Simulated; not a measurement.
Computed with DFT PBE, scalar-relativistic, plane waves, PAW. Settings: cutoff 420 eV, Γ-centred meshes spaced at most about 0.3 Å⁻¹ (2π included), Gaussian smearing. No spin polarisation.

These are static total energies at zero pressure.

Compare these two cells of Be3ZnSe4, each relaxed at this level.

A.

```
CELL_PARAMETERS angstrom
-2.66055 2.66055 5.29976
2.66055 -2.66055 5.29976
2.66055 2.66055 -5.29976
ATOMIC_POSITIONS crystal
Be 0.50000 0.50000 0.00000
Be 0.75000 0.25000 0.50000
Be 0.25000 0.75000 0.50000
Zn 0.00000 0.00000 0.00000
Se 0.13500 0.13500 0.53311
Se 0.60189 0.60189 0.46689
Se 0.39811 0.86500 0.00000
Se 0.86500 0.39811 0.00000
```

B.

```
CELL_PARAMETERS angstrom
1.87843 1.08451 12.33816
-1.87843 1.08451 12.33816
0.00000 -2.16903 12.33816
ATOMIC_POSITIONS crystal
Be 0.24635 0.24635 0.24635
Be 0.49963 0.49963 0.49963
Be 0.75312 0.75312 0.75312
Zn 0.99868 0.99868 0.99868
Se 0.93232 0.93232 0.93232
Se 0.18582 0.18582 0.18582
Se 0.43914 0.43914 0.43914
Se 0.69294 0.69294 0.69294
```

**Question.** Which would you expect to be lower, and how large is the difference?

**Answer.** A is lower, by 19 meV/atom. A has Be and Zn ordered on zinc blende sites, space group I-42m (No. 121), 18.8 Å³/atom and a gap of 2.74 eV on its mesh; B has Be and Zn ordered on zinc blende sites, space group R3m (No. 160), 18.9 Å³/atom and a gap of 2.25 eV. Counting Se atoms around Be and Zn (those within 1.25 times the shortest such distance or 1.15 times the sum of covalent radii), A and B both have Be 4, Zn 4. Both come from invented guesses.

Kohn–Sham gaps at this level usually fall short of measured ones. Cells relaxed within their symmetry can be saddle points.
